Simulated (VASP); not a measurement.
Set up this calculation in VASP 6.6.1, as the native input.

* Task: single point
* Functional: RPBE
* Dispersion: D3(BJ)
* Potentials or basis: VASP PAW PBE potentials, release 64 (I, Cs_sv)
* Cutoff: 520 eV
* k mesh: 1 × 1 × 1
* Occupations: gaussian, width 0.01 eV
* Spin: no spin polarisation
* Further INCAR settings: ALGO = Normal; EDIFF = 1e-07

The structure of ICs lies in POSCAR:

```
CsI
1.0
    9.0000000000      0.0000000000      0.0000000000
    0.0000000000      9.0000000000      0.0000000000
    0.0000000000      0.0000000000     13.0000000000
I Cs
1 1
Direct
    0.5014444400      0.5023333300      0.3751080000
    0.5014444400      0.5023333300      0.6301227700
```

The input as run:

INCAR

```
PREC     = Accurate       # precision mode
ENCUT    = 520            # plane-wave cutoff, eV
EDIFF    = 1E-7           # SCF threshold, eV
ISMEAR   = 0              # smearing method
SIGMA    = 0.01           # smearing width, eV
LREAL    = F              # projectors in reciprocal space
LASPH    = T              # aspherical terms in the spheres
NELM     = 80             # most SCF steps
ALGO     = Normal         # electronic algorithm
ISIF     = 2              # what is computed and relaxed
LWAVE    = F              # write WAVECAR
LCHARG   = F              # write CHGCAR
GGA      = RP             # functional
IVDW     = 12             # dispersion correction
```

KPOINTS

```
Automatic mesh
0
Gamma
  1 1 1
```

Potentials or basis: VASP PAW PBE potentials, release 64 (I, Cs_sv).

Command:

```console
$ cat potpaw_PBE.64/I/POTCAR potpaw_PBE.64/Cs_sv/POTCAR > POTCAR
$ mpirun -np 1 vasp_gam > vasp.out
```

It gave:

| Property | Result |
| --- | --- |
| Largest force | 0.330 eV/Å |
| Gap between the frontier levels | 2.35 eV |
| Dispersion energy per atom | -0.237 eV |

Caveat: the PAW data sets were made with another functional, which shifts forces and pressure a little; spin-orbit coupling is left out, which moves the levels of the heavy elements.

Wall time 56 s on 1 thread of Intel(R) Xeon(R) 6975P-C (Granite Rapids), with other jobs on the host, peak memory 0.83 GiB.
